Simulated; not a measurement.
**LaIn3 (AuCu3-type structure)**

The computed numbers are results of PBE, scalar-relativistic (no spin polarisation) in a plane-wave PAW code at 420 eV, Γ-centred 8×8×8 mesh, 0.05 eV Gaussian smearing. The datasets are the program's generated set soft_2.

```yaml
crystal:
  lattice:
    - [4.79613, 0.00000, 0.00000]
    - [0.00000, 4.79613, 0.00000]
    - [0.00000, 0.00000, 4.79613]
  atoms:
    - { symbol: La, position: [0.00000, 0.00000, 0.00000] }
    - { symbol: In, position: [0.00000, 0.50000, 0.50000] }
    - { symbol: In, position: [0.50000, 0.50000, 0.00000] }
    - { symbol: In, position: [0.50000, 0.00000, 0.50000] }
```

This is a trial structure made by placing the elements on a prototype's sites, so it needn't be the stable form.

Cell and atoms are those of this level's equilibrium.

The cell has space group Pm-3m (read at 0.01 Å). In it the stress is 0.00, 0.00, 0.00, 0.00, 0.00, 0.00 GPa and the largest force component 0.000 eV/Å. Each change below starts from this cell, without further relaxation. Stress is in GPa, positive in compression, in the order xx, yy, zz, yz, xz, xy; energies are counted from the cell above and are free energies with the smearing's entropy, which match forces and stress in a metal.

What happens when atom 4 (In) is moved by 0.05 Å along x?

The energy changes by 4.3 meV per cell, and the force on it along the shift is -0.171 eV/Å (−F/u = 3.42 eV/Å²). Stress: 0.02, 0.01, 0.03, 0.00, 0.00, 0.00.
```
atom  Fx (eV/Å)     Fy     Fz
 La1      0.136  0.000  0.000
 In2      0.046  0.000  0.000
 In3     -0.012  0.000  0.000
 In4     -0.171  0.000  0.000
```
In a harmonic crystal the energy would rise by −½F·u = ½ × 3.42 × 0.05² eV = 4.3 meV, which matches.

What happens when atom 4 (In) is moved by 0.12 Å along y?

The energy changes by 12.7 meV per cell, and the force on it along the shift is -0.213 eV/Å (−F/u = 1.77 eV/Å²). Stress: 0.05, 0.12, 0.05, 0.00, 0.00, 0.00.
```
atom  Fx (eV/Å)      Fy     Fz
 La1      0.000  -0.010  0.000
 In2      0.000   0.111  0.000
 In3      0.000   0.111  0.000
 In4      0.000  -0.213  0.000
```
In a harmonic crystal the energy would rise by −½F·u = ½ × 1.77 × 0.12² eV = 12.8 meV, which matches.

What stress follows from an engineering strain of -2 % in xx, atoms carried along?

1.90, 0.65, 0.65, 0.00, 0.00, 0.00 GPa; the energy changes by 13.1 meV per cell.
The change of the stress over the strain gives a clamped-atom stiffness of about 95 GPa for this component, a secant value that lies under the elastic constant in tension and over it in compression, by several per cent for each per cent of strain.
In a harmonic crystal the energy would rise by V(½Cε² − σ₀ε), with σ₀ the stress of the unstrained cell, = 13.1 meV, which matches.

A single strain component, atoms carried along, gave the stress 0.09, -0.04, 0.09, 0.00, -1.04, 0.00. Which component, and about how large?

An engineering strain of 3 % in xz; the energy changes by 10.9 meV per cell.

All atoms and the cell are disturbed at random:
```
CELL_PARAMETERS angstrom
4.81120 -0.01723 0.02025
-0.01723 4.82673 -0.01493
0.02025 -0.01493 4.76834
ATOMIC_POSITIONS crystal
La 0.01051 0.99226 0.99711
In 0.00719 0.49471 0.50780
In 0.49020 0.50182 0.99467
In 0.49211 0.01121 0.50042
```
Give the energy change, the stress and the forces.

44.0 meV per cell; stress -0.09, -0.29, 0.42, 0.26, -0.27, 0.10 GPa.
```tsv
atom	Fx (eV/Å)	Fy	Fz
La1	-0.497	0.141	0.194
In2	-0.137	0.021	-0.186
In3	0.321	-0.062	0.082
In4	0.312	-0.100	-0.090
```

All atoms and the cell are disturbed at random:
```xyz
4
Lattice="4.8002 0.0329 0.0227 0.0329 4.8531 0.0370 0.0227 0.0370 4.7715" Properties=species:S:1:pos:R:3 pbc="T T T"
La   -0.0227    0.1924    0.0359
In    0.0274    2.2637    2.2876
In    2.3615    2.4167    0.1156
In    2.4895    0.0502    2.3921
```
Give the energy change, the stress and the forces.

343.3 meV per cell; stress 0.69, 0.66, 2.14, 0.43, -0.46, -0.06 GPa.
| atom | Fx (eV/Å) | Fy | Fz |
| --- | --- | --- | --- |
| La1 | 0.222 | -1.600 | -0.612 |
| In2 | -0.006 | 1.205 | 0.643 |
| In3 | 0.090 | 0.645 | -0.285 |
| In4 | -0.306 | -0.250 | 0.254 |

Spin–orbit coupling, which matters for such heavy elements, is left out.

Cost: 7 timed runs behind this (PBE single point; inputs of 4 atoms) took 7.3 to 42 s of wall time each (median 27 s), on 2 threads of Arm Neoverse V1. Launch command: `dft run input.yaml --threads 2 --pin off --max-ram 2662MiB --backend cpu --events-out ev --progress --plain --runs-dir out`. The hosts were shared with other jobs. The program was a development build.
